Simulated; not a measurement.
**Structure search for TmTaSe₄**

Computed with DFT PBE, scalar-relativistic, plane waves, PAW, and for the lanthanide a 4f-in-core norm-conserving potential. Settings: cutoff 690 eV, Γ-centred meshes spaced at most about 0.3 Å⁻¹, and about 0.25 Å⁻¹ or finer for metals (2π included), Gaussian smearing. Spin is collinear in cells that carry moments; the others ran without spin or lost their moments.

The zero of energy is the elements' standard structures at the same level; no fitted shifts are applied.

Temperature and zero-point effects are left out. Larger cells and other orderings weren't all tried, so the list isn't exhaustive. Spin–orbit coupling, which can matter for Ta, is left out. The zero gap of P4/mmm, F-43m at 40.0 Å³/atom may come from the functional, which often closes small gaps. The reference form of Se is held partly by dispersion forces, which this level lacks. Another magnetic order may lie lower.

Invented guesses were relaxed alike, and ends that match in structure, energy and magnetic state were merged. ΔE counts from the first row. Coordination counts Se atoms around Ta and Tm (those within 1.25 times the shortest such distance or 1.15 times the sum of covalent radii, 1.27 where that leaves under three; the shortest distance is added where it exceeds 1.18 times the sum of covalent radii). The ends were matched against large subsets of the Crystallography Open Database and the Materials Project, so a missing match doesn't prove that a structure is unreported.

| # | reached from | type and space group | atoms | Å³/atom | coordination | ΔE (meV/atom) | gap on mesh (eV) | moments | in databases |
| --- | --- | --- | --- | --- | --- | --- | --- | --- | --- |
| 1 | TbCeO4 type (P4/mmm) | P4/mmm (No. 123) | 6 | 23.7 | Tm 8, Ta 8 | 0 | 0.00 | parallel, 0.5 μB | no match |
| 2 | TiVB4 type (P6/mmm) | P6/mmm (No. 191) | 6 | 20.6 | Tm 12, Ta 12 | 756 | 0.00 | none | no match |
| 3 | random cell | F-43m (No. 216) | 6 | 40.0 | Tm 12 from 4.1 Å, Ta 4 | 879 | 0.00 | none | no match |
| 4 | CeGaNi4 type (P-6m2) | P-6m2 (No. 187) | 6 | 22.5 | Tm 15, Ta 6 | 1007 | 0.00 | none | no match |
| 5 | CeYAl4 type (F-43m) | F-43m (No. 216) | 6 | 21.3 | Tm 12, Ta 12 | 1374 | 0.00 | parallel, 1.3 μB | no match |

The lowest: Space group P4/mmm (No. 123), tetragonal, a = 4.621 Å, c = 6.665 Å. Tm is surrounded by 8 Se at 2.92 Å; around Ta lie 8 Se at 2.78 Å; Se has 2 Ta at 2.78 Å, 2 Tm at 2.92 Å, 5 Se at 3.10–3.27 Å and 1 Se at 3.56 Å. Its energy over the elements is −0.80 eV/atom. A negative formation energy is needed for stability but isn't enough: competing phases decide. An observed structure of this formula, if there is one, may be missing.

```cif
data_structure
_symmetry_space_group_name_H-M 'P4/mmm'
_symmetry_Int_Tables_number 123
_cell_length_a 4.6207
_cell_length_b 4.6207
_cell_length_c 6.6653
_cell_angle_alpha 90.000
_cell_angle_beta 90.000
_cell_angle_gamma 90.000
_cell_volume 142.31
loop_
_atom_site_label
_atom_site_type_symbol
_atom_site_symmetry_multiplicity
_atom_site_Wyckoff_symbol
_atom_site_fract_x
_atom_site_fract_y
_atom_site_fract_z
_atom_site_occupancy
Tm1 Tm 1 a 0.00000 0.00000 0.00000 1
Ta1 Ta 1 d 0.50000 0.50000 0.50000 1
Se1 Se 4 i 0.50000 0.00000 0.73274 1
```

The second: Space group P6/mmm (No. 191), hexagonal, a = 4.713 Å, c = 6.414 Å. Around Tm lie 2 Ta at 3.21 Å and 12 Se at 3.23 Å; Ta is surrounded by 12 Se at 3.09 Å and 2 Tm at 3.21 Å; Se is surrounded by 3 Se at 2.72 Å, 1 Se at 2.95 Å, 3 Ta at 3.09 Å, 3 Tm at 3.23 Å and 1 Se at 3.47 Å. Counting Se atoms around Ta and Tm, the first has Tm 8, Ta 8 and the second has Tm 12, Ta 12. Cells relaxed within their symmetry can be saddle points.

```
Tm Ta Se
1.0
     4.71291    0.00000    0.00000
    -2.35646    4.08150    0.00000
     0.00000    0.00000    6.41428
Tm Ta Se
1 1 4
Direct
  0.00000 0.00000 0.50000
  0.00000 0.00000 0.00000
  0.33333 0.66667 0.77015
  0.33333 0.66667 0.22985
  0.66667 0.33333 0.77015
  0.66667 0.33333 0.22985
```

Some structure types and database cells were kept out of the candidates from the start, so a known form may be missing.

The lanthanide is trivalent by construction, without f bands, f moments or other valences. The reference runs of the other elements, and any phases without the lanthanide, used 420 eV, which shifts energies against them by under 10 meV/atom. The lanthanide's reference is the lowest of its hcp, dhcp and fcc cells.
